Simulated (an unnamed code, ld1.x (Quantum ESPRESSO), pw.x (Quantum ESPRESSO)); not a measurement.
## From atom to crystal: TM potential for nitrogen

| Quantity | Value |
| --- | --- |
| Element | nitrogen |
| Generator | ld1.x (Quantum ESPRESSO) 7.5 |
| Type | norm-conserving Troullier–Martins (Kleinman–Bylander form) |
| Functional | PBEsol |
| Relativity | scalar-relativistic |
| Frozen core | [He] |
| Valence charge | 5 |
| Reference configuration | 2s2 2p3 |
| Partial waves | 2s (bound): rc 1.10 bohr; 2p (bound): rc 2.40 bohr; 3d channel at 0.05 Ry: rc 2.25 bohr |
| Local potential | the d channel |
| Core correction | none |

Crystal test: fcc N in pw.x 7.5, no spin, 18³ k-points, Fermi–Dirac smearing 0.01 Ry, cutoffs 135/540 Ry. The reference is all-electron LAPW (unnamed code) with the same functional, mesh and smearing; V0 and B0 come from Birch–Murnaghan fits to the pressures at five volumes. Errors are pseudo minus all-electron; Δ is the rms difference of the E(V) curves that follow from these fits, minima aligned, over ±6 % about the mean V0. Mesh and smearing are coarse, so the numbers serve the comparison and aren't converged zero-temperature values; the lattice is a test structure that the element need not adopt. Spin polarisation is left out.

All-electron: a0 = 3.070 Å (V0 = 7.23 Å³/atom), B0 = 205.4 GPa.

How far does the potential miss the all-electron equation of state?

mean pressure error (GPa): +3.32; a0 (Å): 3.087; a0 error (%): +0.54; B0 error (%): -3.6; Δ (meV/atom): 5.2. The largest radius (2.40 bohr) exceeds half the bond length (2.05 bohr), so the spheres overlap, which is one possible source of error among others. This is a poor potential for the solid. Atomic configuration tests: 2 of 7 tests not solved or not reliable.

| V (Å³/atom) | P all-electron (GPa) | P pseudo (GPa) |
| --- | --- | --- |
| 6.854 | 12.37 | 15.98 |
| 7.035 | 6.08 | 9.54 |
| 7.215 | 0.53 | 3.85 |
| 7.395 | -4.34 | -1.17 |
| 7.576 | -8.63 | -5.60 |

At the middle volume, how do free energy and pressure move when the wave cutoff is lowered (ecutrho kept at four times it)?

| cutoff (Ry) | shift of F (meV/atom) | shift of P (GPa) |
| --- | --- | --- |
| 61 | +68.9 | +0.03 |
| 81 | +48.9 | -2.04 |
| 108 | +8.5 | -1.22 |

The run at the middle volume (195 k-points, 4 iterations) took about 9.6 s on one core of a shared host (Neoverse-V2, 32 threads, 247 GiB, load 17).
